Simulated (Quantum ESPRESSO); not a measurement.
# Li3Sb (P6/mmm) in Quantum ESPRESSO: real-space fields with Q2D

Aim: the real-space fields of Li3Sb with Q2D.

Program: Quantum ESPRESSO 7.5. These are calculated values, not measurements. Logs are shortened: lines on timing, memory, paths and dates and some standing lists are left out, and cuts for length are marked.

### 1 The crystal as given

The structure is hexagonal, space group P6/mmm (No. 191). The conventional cell has a = 4.162 Å, b = 4.162 Å, c = 4.392 Å, α = 90.00°, β = 90.00°, γ = 120.00°. Li (site symmetry 6/mmm) is surrounded by 2 Sb at 2.20 Å. Around Li (site symmetry -6m2) lie 3 Li at 2.40 Å and 3 Sb at 2.40 Å. Sb (site symmetry 6/mmm) has 8 Li at 2.20 to 2.40 Å as nearest neighbours.

The cell was built by a generator and needn't be a form met in nature.

### 2 Real-space fields, Q2D

pw.in

```
&CONTROL
  calculation = 'scf'
  prefix = 'pwscf'
  outdir = './tmp'
  pseudo_dir = './pseudo'
  tprnfor = .true.
  tstress = .true.
  disk_io = 'low'
/
&SYSTEM
  ibrav = 0
  nat = 4
  ntyp = 2
  ecutwfc = 36
  ecutrho = 216
  nbnd = 19
  input_dft = 'q2d'
  occupations = 'smearing'
  smearing = 'mv'
  degauss = 0.00367493
/
&ELECTRONS
  conv_thr = 8d-10
  electron_maxstep = 120
  mixing_beta = 0.5
/
ATOMIC_SPECIES
Li     6.9400 Li.GGA_PBE-JTH.UPF
Sb   121.7600 Sb.GGA_PBE-JTH.UPF
CELL_PARAMETERS angstrom
   4.1615672400    0.0000000000    0.0000000000
  -2.0807836200    3.6040229500    0.0000000000
   0.0000000000    0.0000000000    4.3921020400
ATOMIC_POSITIONS crystal
Li     0.0000000000    0.0000000000    0.5000000000
Li     0.3333333300    0.6666666700    0.0000000000
Li     0.6666666700    0.3333333300    0.0000000000
Sb     0.0000000000    0.0000000000    0.0000000000
K_POINTS automatic
7 7 6 1 1 1
```

pp_density.in

```
&INPUTPP
  prefix = 'pwscf'
  outdir = './tmp'
  filplot = 'density.dat'
  plot_num = 0
/
&PLOT
  nfile = 1
  filepp(1) = 'density.dat'
  iflag = 3
  output_format = 6
  fileout = 'density.cube'
/
```

pp_potential.in

```
&INPUTPP
  prefix = 'pwscf'
  outdir = './tmp'
  filplot = 'potential.dat'
  plot_num = 11
/
&PLOT
  nfile = 1
  filepp(1) = 'potential.dat'
  iflag = 3
  output_format = 6
  fileout = 'potential.cube'
/
```

pp_potential_ks.in

```
&INPUTPP
  prefix = 'pwscf'
  outdir = './tmp'
  filplot = 'potential_ks.dat'
  plot_num = 1
/
&PLOT
  nfile = 1
  filepp(1) = 'potential_ks.dat'
  iflag = 3
  output_format = 6
  fileout = 'potential_ks.cube'
/
```

Potentials or basis: JTH 2.0 PBE.

Started as:

```
$ OMP_NUM_THREADS=1 pw.x -in pw.in > pw.out
$ OMP_NUM_THREADS=1 pp.x -in pp_density.in > pp_density.out
$ OMP_NUM_THREADS=1 pp.x -in pp_potential.in > pp_potential.out
$ OMP_NUM_THREADS=1 pp.x -in pp_potential_ks.in > pp_potential_ks.out
```

pw.out:

```text
This program is part of the open-source Quantum ESPRESSO suite
     for quantum simulation of materials; please cite
         "P. Giannozzi et al., J. Phys.:Condens. Matter 21 395502 (2009);
         "P. Giannozzi et al., J. Phys.:Condens. Matter 29 465901 (2017);
         "P. Giannozzi et al., J. Chem. Phys. 152 154105 (2020);
     in publications or presentations arising from this work. More details at

     file Li.GGA_PBE-JTH.UPF: wavefunction(s)  1S 2S 0S 2P 0P renormalized
     file Sb.GGA_PBE-JTH.UPF: wavefunction(s)  0S 0P 4D 0D renormalized

     IMPORTANT: XC functional enforced from input :
     Exchange-correlation= Q2D
                           (   1   4  19  12   0   0   0)
     Any further DFT definition will be discarded
     Please, verify this is what you really want

     Message from routine setup:
     using ibrav=0 with symmetry is DISCOURAGED, use correct ibrav instead

     G-vector sticks info
     --------------------
     sticks:   dense  smooth     PW     G-vecs:    dense   smooth      PW
     Sum         925     613    199                23895    12907    2473

     Using Slab Decomposition

     bravais-lattice index     =            0
     lattice parameter (alat)  =       7.8642  a.u.
     unit-cell volume          =     444.5427 (a.u.)^3
     number of atoms/cell      =            4
     number of atomic types    =            2
     number of electrons       =        24.00
     number of Kohn-Sham states=           19
     kinetic-energy cutoff     =      36.0000  Ry
     charge density cutoff     =     216.0000  Ry
     scf convergence threshold =      8.0E-10
     mixing beta               =       0.5000
     number of iterations used =            8  plain     mixing
     Exchange-correlation= Q2D
                           (   1   4  19  12   0   0   0)

     celldm(1)=   7.864222  celldm(2)=   0.000000  celldm(3)=   0.000000
     celldm(4)=   0.000000  celldm(5)=   0.000000  celldm(6)=   0.000000

     crystal axes: (cart. coord. in units of alat)
               a(1) = (   1.000000   0.000000   0.000000 )
               a(2) = (  -0.500000   0.866025   0.000000 )
               a(3) = (   0.000000   0.000000   1.055396 )

     reciprocal axes: (cart. coord. in units 2 pi/alat)
               b(1) = (  1.000000  0.577350 -0.000000 )
               b(2) = (  0.000000  1.154701  0.000000 )
               b(3) = (  0.000000 -0.000000  0.947512 )

     PseudoPot. # 1 for Li read from file:
     Li.GGA_PBE-JTH.UPF
     Pseudo is Projector augmented-wave + core cor, Zval =  3.0
     Generated using ATOMPAW code
     Shape of augmentation charge: BESSEL
     Using radial grid of  865 points,  5 beta functions with:
                l(1) =   0
                l(2) =   0
                l(3) =   0
                l(4) =   1
                l(5) =   1
     Q(r) pseudized with 0 coefficients

     PseudoPot. # 2 for Sb read from file:
     Sb.GGA_PBE-JTH.UPF
     Pseudo is Projector augmented-wave + core cor, Zval = 15.0
     Generated using ATOMPAW code
     Shape of augmentation charge: BESSEL
     Using radial grid of 1092 points,  6 beta functions with:
                l(1) =   0
                l(2) =   0
                l(3) =   1
                l(4) =   1
                l(5) =   2
                l(6) =   2
     Q(r) pseudized with 0 coefficients

     atomic species   valence    mass     pseudopotential
     Li                3.00     6.94000     Li( 1.00)
     Sb               15.00   121.76000     Sb( 1.00)

     24 Sym. Ops., with inversion, found

   Cartesian axes

     site n.     atom                  positions (alat units)
         1        Li     tau(   1) = (   0.0000000   0.0000000   0.5276981  )
         2        Li     tau(   2) = (  -0.0000000   0.5773503   0.0000000  )
         3        Li     tau(   3) = (   0.5000000   0.2886751   0.0000000  )
         4        Sb     tau(   4) = (   0.0000000   0.0000000   0.0000000  )

     number of k points=    48  Marzari-Vanderbilt smearing, width (Ry)=  0.0037
                       cart. coord. in units 2pi/alat
        k(    1) = (   0.0714286   0.1237179   0.0789593), wk =   0.0272109
        k(    2) = (   0.0714286   0.1237179   0.2368779), wk =   0.0272109
        k(    3) = (   0.0714286   0.1237179   0.3947965), wk =   0.0272109
        k(    4) = (   0.0714286   0.2886751   0.0789593), wk =   0.0544218
        k(    5) = (   0.0714286   0.2886751   0.2368779), wk =   0.0544218
        k(    6) = (   0.0714286   0.2886751   0.3947965), wk =   0.0544218
[... 40 lines left out ...]
        k(   47) = (  -0.5000000  -0.8660254   0.2368779), wk =   0.0136054
        k(   48) = (  -0.5000000  -0.8660254   0.3947965), wk =   0.0136054

     Dense  grid:    23895 G-vectors     FFT dimensions: (  40,  40,  40)

     Smooth grid:    12907 G-vectors     FFT dimensions: (  32,  32,  32)

     Initial potential from superposition of free atoms

     starting charge      23.9856, renormalised to      24.0000
     Starting wfcs are   45 randomized atomic wfcs

     Self-consistent Calculation

     iteration #  1     ecut=    36.00 Ry     beta= 0.50
     Davidson diagonalization with overlap
     ethr =  1.00E-02,  avg # of iterations =  2.0

     Threshold (ethr) on eigenvalues was too large:
     Diagonalizing with lowered threshold

     Davidson diagonalization with overlap
     ethr =  6.46E-04,  avg # of iterations =  1.9

     total energy              =    -513.83169111 Ry
     estimated scf accuracy    <       0.15744825 Ry
[... 64 lines left out ...]
     iteration # 11     ecut=    36.00 Ry     beta= 0.50
     Davidson diagonalization with overlap
     ethr =  3.36E-12,  avg # of iterations =  3.0

     End of self-consistent calculation

          k = 0.0714 0.1237 0.0790 (  1617 PWs)   bands (ev):

   -39.6189 -39.1638 -39.0337 -22.2359 -22.1472 -22.1469 -22.1372 -22.1369
    -3.8498   3.0079   4.3344   4.6794   7.7697   9.1048   9.3160  11.6082
    12.8723  13.0547  13.4488
[... 261 lines left out ...]
   -39.6153 -39.1347 -39.0622 -22.2586 -22.1507 -22.1488 -22.1297 -22.1283
    -3.5677   2.8391   3.1969   3.9512   6.3585   9.8902   9.9542  10.6567
    13.2929  14.1727  15.3097

          k =-0.5000-0.8660 0.0790 (  1610 PWs)   bands (ev):

   -39.6184 -39.1207 -39.0757 -22.2380 -22.1502 -22.1476 -22.1277 -22.1258
    -3.4221   1.8221   3.3441   4.1306   8.2052   8.7859  10.5857  11.5105
    12.0957  12.6403  15.1330

          k =-0.5000-0.8660 0.2369 (  1620 PWs)   bands (ev):

   -39.6169 -39.1207 -39.0760 -22.2486 -22.1508 -22.1483 -22.1277 -22.1258
    -3.4554   2.1231   3.5210   3.9545   6.4533   9.2922  10.6468  11.1206
    13.0772  13.2232  15.6342

          k =-0.5000-0.8660 0.3948 (  1616 PWs)   bands (ev):

   -39.6152 -39.1207 -39.0759 -22.2591 -22.1514 -22.1489 -22.1276 -22.1258
    -3.4882   2.5560   3.7221   3.8049   5.2748   9.7063   9.9161  10.5230
    14.4457  15.6142  15.8875

     the Fermi energy is     5.3710 ev

!    total energy              =    -513.87933385 Ry
     total all-electron energy =      -513.879334 Ry
     estimated scf accuracy    <          7.5E-11 Ry
     smearing contrib. (-TS)   =      -0.00001138 Ry
     internal energy E=F+TS    =    -513.87932247 Ry

     The total energy is F=E-TS. E is the sum of the following terms:
     one-electron contribution =    -135.83391295 Ry
     hartree contribution      =      70.77358488 Ry
     xc contribution           =     -28.13741599 Ry
     ewald contribution        =    -108.36466416 Ry
     one-center paw contrib.   =    -312.31691424 Ry

     convergence has been achieved in  11 iterations

     Forces acting on atoms (cartesian axes, Ry/au):

     atom    1 type  1   force =    -0.00000000   -0.00000000   -0.00000000
     atom    2 type  1   force =    -0.00000000   -0.00000000    0.00000000
     atom    3 type  1   force =     0.00000000   -0.00000000    0.00000000
     atom    4 type  2   force =     0.00000000   -0.00000000    0.00000000

     Total force =     0.000000     Total SCF correction =     0.000000

     Computing stress (Cartesian axis) and pressure

          total   stress  (Ry/bohr**3)                   (kbar)     P=      174.22
   0.00104361  -0.00000000   0.00000000          153.52       -0.00        0.00
  -0.00000000   0.00104361   0.00000000           -0.00      153.52        0.00
   0.00000000   0.00000000   0.00146566            0.00        0.00      215.61

=------------------------------------------------------------------------------=
   JOB DONE.
=------------------------------------------------------------------------------=
```

Wall time 18 s (1 thread of AMD EPYC 9R45 (Zen 5), shared host); peak memory 0.15 GiB.

What came out:

| Quantity | Value |
| --- | --- |
| Free energy | -6991.6845 eV |
| Pressure | 17.4 GPa |
| Band gap on the k mesh | none (metal or under the smearing width) |

Stress tensor (GPa, compression positive):
```
15.35  0.00  0.00
 0.00 15.35  0.00
 0.00  0.00 21.56
```

Caveat: the potentials were made for another functional, which shifts forces and pressure; the cutoff is low for these files, which shifts pressure and relaxed volume; so large a pressure means that the cell lies far from this level's equilibrium, or that cutoff or potentials fall short. Spin-orbit coupling is left out, which matters for the levels of Sb.
